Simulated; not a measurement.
input.yaml

```yaml
crystal:
  lattice:
    - [-1.5639249535, 1.5639249535, 1.5639249535]
    - [1.5639249535, -1.5639249535, 1.5639249535]
    - [1.5639249535, 1.5639249535, -1.5639249535]
  atoms:
    - { symbol: Zn, position: [0.0, 0.0, 0.0] }
hamiltonian:
  xc: blyp
  pseudopotentials:
    kind: paw
    paw:
      Zn: "pseudopotentials/Zn.paw"
basis:
  ecutwfc: 420
  fft_grid_basis: typed
kpoints:
  mp_grid: { grid: [15, 15, 15], shift: [0, 0, 0] }
magnetization:
  spin_polarized: false
scf:
  occupations: { method: fermi_dirac, width: 0.1 }
  lower_state_search: "off"
output:
  stress: true
```

Terminal output

```
Engine: dft, x86_64-unknown-linux-gnu
Pseudopotentials: kind: paw
Pseudopotential: Zn, paw, valence charge 12, recommended cutoff 420 eV (normal) 
Functional definition: BLYP
  parameter beta = 0.0042
  parameter a = 0.04918
  parameter b = 0.132
  parameter c = 0.2533
  parameter d = 0.349
  exchange = b88_x(beta = beta)
  correlation = lyp_c(a = a, b = b, c = c, d = d)
Crystal: 1 atoms, lattice volume = 15.301 Å³
Basis set: ecut = 420 eV, 321 PW (Γ), exchange–correlation on 40×40×40 points (8 copies of the dense FFT grid, shifted against one another)
Bands: 10, of which v1, the nominal top of the filled ones, is band 6 counted from 1 (5 counted from 0)
Symmetry: 48 space group operations
Space group: Im-3m (ITA 229), of the structure as read, at distance tolerance 2.5e-5 Å
k-points: 120 of 3375
Non-local potential: Zn, projectors of the file, l = 0: 2, l = 1: 2, l = 2: 3, l = 3: 1
PAW form: soft (Blöchl's): semilocal exchange-correlation on the pseudo side does not see the compensation charge
PAW frozen core: Zn, regenerated for the run's functional, and the local potential with it (the file was generated under x = pbe(κ = 0.804, μ = 0.2195149727645171), c = pbe(β = 0.06672455060314922))
PAW one-centre angular grid: Zn, 590 points (default); XC on 64 Gauss nodes
Initial density: superposition of atomic densities (neutral atoms: chi_scale 0, normalization atom), corrected by the library's trained network
Initial wavefunctions: pseudopotential atomic-orbital guess
Functional: x = b88, c = lyp
SCF iter   1: F=—  HF=-3328.318395 eV  |F-HF|=—  |Δ(HF+E_count)|=         —  Δρ=7.08e-3  dr2=7.87e-3  ethr=1.77e-3  ⟨swp⟩=4.8  Hψ=7726  notcnv=0
SCF iter   2: F=—  HF=-3328.318138 eV  |F-HF|=—  |Δ(HF+E_count)|=   2.57e-4  Δρ=4.90e-3  dr2=1.33e-3  ethr=6.56e-5  ⟨swp⟩=2.1  Hψ=2725  notcnv=0
SCF iter   3: F=—  HF=-3328.318001 eV  |F-HF|=—  |Δ(HF+E_count)|=   1.37e-4  Δρ=1.91e-3  dr2=5.72e-4  ethr=1.11e-5  ⟨swp⟩=2.0  Hψ=1927  notcnv=0
SCF iter   4: F=—  HF=-3328.317941 eV  |F-HF|=—  |Δ(HF+E_count)|=   6.06e-5  Δρ=3.88e-4  dr2=8.80e-6  ethr=4.76e-6  ⟨swp⟩=2.4  Hψ=1911  notcnv=0
SCF iter   5: F=—  HF=-3328.317949 eV  |F-HF|=—  |Δ(HF+E_count)|=   8.16e-6  Δρ=1.50e-4  dr2=2.03e-6  ethr=7.33e-8  ⟨swp⟩=2.1  Hψ=1924  notcnv=0
SCF iter   6: F=-3328.317948 eV  HF=-3328.317948 eV  |F-HF|=1.11e-9  |Δ(HF+E_count)|=   7.51e-7  Δρ=4.74e-6  dr2=1.85e-9  ethr=8.33e-10  ⟨swp⟩=3.7  Hψ=5057  notcnv=0
SCF 1 converged in 6 iterations: F = -3328.317948 eV  dr2 = 1.85e-9
SCF converged after 6 iterations
Free energy (F): -3328.317948 eV
Harris-Foulkes:  -3328.317948 eV  (|F-HF|=1.11e-9)
Internal energy: -3328.307165 eV  (E = F + TS)
E sigma→0 (E₀):  -3328.312556 eV
Entropy (-TS):   -0.010783 eV (-10.783 meV/atom)
Fermi energy:    11.479067 eV
--- Per-component energies (eV) ---
  E_band       = 52.334496
  E_kinetic    = 131.672259
  E_local      = -1533.874432  (includes V_loc(G=0)·N_el)
  E_nonlocal   = 608.219212
  E_hartree    = 644.347381
  E_xc         = -136.435529
  E_vxc        = -51.304888  (∫ρ·V_xc dr)
  E_paw        = -1835.889599  (= ΣΔE_a)
  E_vpaw       = -391.074225  (= ΣTr[D̂ρ^β])
  E_aug_tail   = -0.000336  (compensation charges beyond the density's cutoff)
  E_ewald      = -1206.280499
  E_core_change = -0.065622  (= ΣΔE_core)
  E_smearing   = -0.010783  (= −TS)
  E_closure    = -0.000000  (closes the sum)
  Σ components = -3328.317948   (vs F -3328.317948, Δ=0.00e0)
--- Stress (GPa, compression-positive) ---
        6.577424      -0.000000      -0.000000
       -0.000000       6.577424       0.000000
        0.000000      -0.000000       6.577424
  P = ⅓ Tr σ = 6.5774 GPa (65.774 kbar)
```

The BLYP equation of state behind this took 1 s (wall time) on 2 threads of Intel Xeon Platinum 8375C (Ice Lake). The host was shared, and the program was a development build.
